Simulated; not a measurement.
Computed with DFT PBE, scalar-relativistic, plane waves, PAW. All cells share a 420 eV cutoff and Γ-centred k meshes spaced about 0.3 Å⁻¹ or finer (0.25 for metals, 2π included). No spin polarisation.

All energies are static (0 K, no zero-point motion).

Two relaxed structures of La₃YO₂:

A.

Space group P4/mmm (No. 123). a = 4.945 Å, b = 4.945 Å, c = 5.485 Å, α = 90.00°, β = 90.00°, γ = 90.00°
```csv
atom,site,symmetry,x,y,z
La,2f,mmm.,0.5000,0.0000,0.0000
La,1d,4/mmm,0.5000,0.5000,0.5000
Y,1b,4/mmm,0.0000,0.0000,0.5000
O,2e,mmm.,0.5000,0.0000,0.5000
```

B.

Space group P4/mmm (No. 123). a = 5.301 Å, b = 5.301 Å, c = 4.867 Å, α = 90.00°, β = 90.00°, γ = 90.00°
```json
{"atom": "La", "site": "1c", "symmetry": "4/mmm", "x": "0.5000", "y": "0.5000", "z": "0.0000"}
{"atom": "La", "site": "2e", "symmetry": "mmm.", "x": "0.0000", "y": "0.5000", "z": "0.5000"}
{"atom": "Y", "site": "1a", "symmetry": "4/mmm", "x": "0.0000", "y": "0.0000", "z": "0.0000"}
{"atom": "O", "site": "1d", "symmetry": "4/mmm", "x": "0.5000", "y": "0.5000", "z": "0.5000"}
{"atom": "O", "site": "1b", "symmetry": "4/mmm", "x": "0.0000", "y": "0.0000", "z": "0.5000"}
```

Question: Which placement of the atoms is lower in energy, and by how much?

Answer: B is lower, by 46 meV/atom. The two share one framework of sites and differ in which element sits where. A has space group P4/mmm (No. 123), 22.4 Å³/atom and no gap on its mesh; B has space group P4/mmm (No. 123), 22.8 Å³/atom and no gap. Counting O atoms around La and Y (those within 1.25 times the shortest such distance or 1.15 times the sum of covalent radii, 1.27 where that leaves under three; a slash parts the counts of unlike sites), A has La 2/4, Y 4 and B has La 2/4, Y 2. Both come from invented guesses.

Wall-clock times, where recorded: PBE cell relaxation (12 runs, 6 atoms), 15 s to 5.3 min each on one thread; PBE phonon run, 3.5 min on 3 threads. They ran on Intel Xeon Platinum 8488C (Sapphire Rapids). Launch command of the longest: `dft run input.yaml --threads 1 --pin off --max-ram 2560MiB --backend cpu --events-out ev --progress --plain --runs-dir out`. Each time covers all that its run computed. The hosts were shared with other jobs. The program was a development build.
